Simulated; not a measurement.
Relaxing Li₃S

Theory: DFT PBE, scalar-relativistic, plane waves, PAW. Cutoff 420 eV, Γ-centred k mesh, Gaussian smearing, no spin polarisation in the final step.

Li₃S was placed on the anti-AlF3 structure type (R-3c, No. 167), with S in place of Al, Li in place of F, at a guessed volume.

```
CELL_PARAMETERS angstrom
2.78185 1.60610 4.68154
-2.78185 1.60610 4.68154
0.00000 -3.21221 4.68154
ATOMIC_POSITIONS crystal
Li 0.17750 0.32250 0.75000
Li 0.75000 0.17750 0.32250
Li 0.32250 0.75000 0.17750
Li 0.82250 0.67750 0.25000
Li 0.25000 0.82250 0.67750
Li 0.67750 0.25000 0.82250
S 0.50000 0.50000 0.50000
S 0.00000 0.00000 0.00000
```

Cell and atoms relax at zero pressure; the relaxation can't lower the symmetry of the start. After a coarse first stage the cell is made exact in the group found at 0.06 Å.

Formation energies are uncorrected and refer to the elements' standard structures at the same level.

Question: Which crystal results?

Answer: It keeps R-3c (No. 167). The result has the AlF3 structure. Conventional cell: a = 5.770 Å, c = 16.927 Å. Li has 2 S at 2.35 Å; around S lie 6 Li at 2.35 Å.

```cif
data_structure
_symmetry_space_group_name_H-M 'R-3c:H'
_symmetry_Int_Tables_number 167
_cell_length_a 5.7696
_cell_length_b 5.7696
_cell_length_c 16.9271
_cell_angle_alpha 90.000
_cell_angle_beta 90.000
_cell_angle_gamma 120.000
_cell_volume 487.98
loop_
_atom_site_label
_atom_site_type_symbol
_atom_site_symmetry_multiplicity
_atom_site_Wyckoff_symbol
_atom_site_fract_x
_atom_site_fract_y
_atom_site_fract_z
_atom_site_occupancy
Li1 Li 18 e 0.34800 0.00000 0.25000 1
S1 S 6 b 0.66667 0.33333 0.33333 1
```

Question: What are its volume, energy, density and gap?

Answer: The volume per atom is 20.33 Å³. The density is 1.08 g/cm³, the energy over the elements is -0.79 eV/atom and the gap on the 12×12×12 mesh is 0 eV (a metal).

The final run used a 12×12×12 mesh on its 8-atom cell and 0.10 eV smearing. The k mesh leaves about 4 meV/atom of noise in metals. Symmetry constrained the relaxation, so the result can be a saddle point. The steps took of the order of 3 core-minutes in all.

Hardware for the timed run behind this: 10 threads of Intel Xeon Platinum 8259CL (Skylake/Cascade Lake). The host was shared with other jobs. The program was a development build.
